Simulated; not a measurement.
Theory: DFT PBE, scalar-relativistic, plane waves, PAW. All cells share a 420 eV cutoff and Γ-centred k meshes spaced about 0.3 Å⁻¹ or finer (0.25 for metals, 2π included). No spin polarisation in the final relaxations.

These are static total energies at zero pressure. All come from trial cells, and lower structures may exist.

Problem. Which of these relaxed structures of Sc2TiN3 is the lowest in energy?
A.

```xyz
6
Lattice="-1.5641 1.5641 6.5999 1.5641 -1.5641 6.5999 1.5641 1.5641 -6.5999" Properties=species:S:1:pos:R:3 pbc="T T T"
Sc    0.0000    0.0000    8.7732
Sc    0.0000    0.0000    4.4266
Ti    0.0000    0.0000    0.0000
N     0.0000    0.0000    6.5999
N     0.0000    0.0000   11.0725
N     0.0000    0.0000    2.1273
```

B.

```xyz
6
Lattice="3.1136 0.0000 0.0000 -1.5568 2.6965 0.0000 0.0000 0.0000 7.6706" Properties=species:S:1:pos:R:3 pbc="T T T"
Sc    0.0000    1.7976    5.1383
Sc    1.5568    0.8988    2.5324
Ti    0.0000    0.0000    0.0000
N     1.5568    0.8988    6.4792
N     0.0000    1.7976    1.1915
N     0.0000    0.0000    3.8353
```

Solution. B. It has Sc and Ti ordered on rock salt sites, space group P-3m1 (No. 164); the next, A, with Sc and Ti ordered on rock salt sites, space group I4/mmm (No. 139), lies 18 meV/atom higher. Counting N atoms around Sc and Ti (those within 1.25 times the shortest such distance or 1.15 times the sum of covalent radii, 1.27 where that leaves under three), the lowest and the next both have Sc 6, Ti 6.

With atoms moved at random, P-3m1 came back. Without a clear test, and held by symmetry: I4/mmm. Some structure types and database cells were kept out of the candidates from the start, so a known form may be missing.

Run times: 4 of the runs behind this (PBE cell relaxation; inputs of 6 atoms) took 10 to 64 s of wall time each, on one thread of Intel Xeon 6975P-C (Granite Rapids). Launch command: `dft run input.yaml --threads 1 --pin off --max-ram 2560MiB --backend cpu --events-out ev --progress --plain --runs-dir out`. The hosts were shared, and the program was a development build.
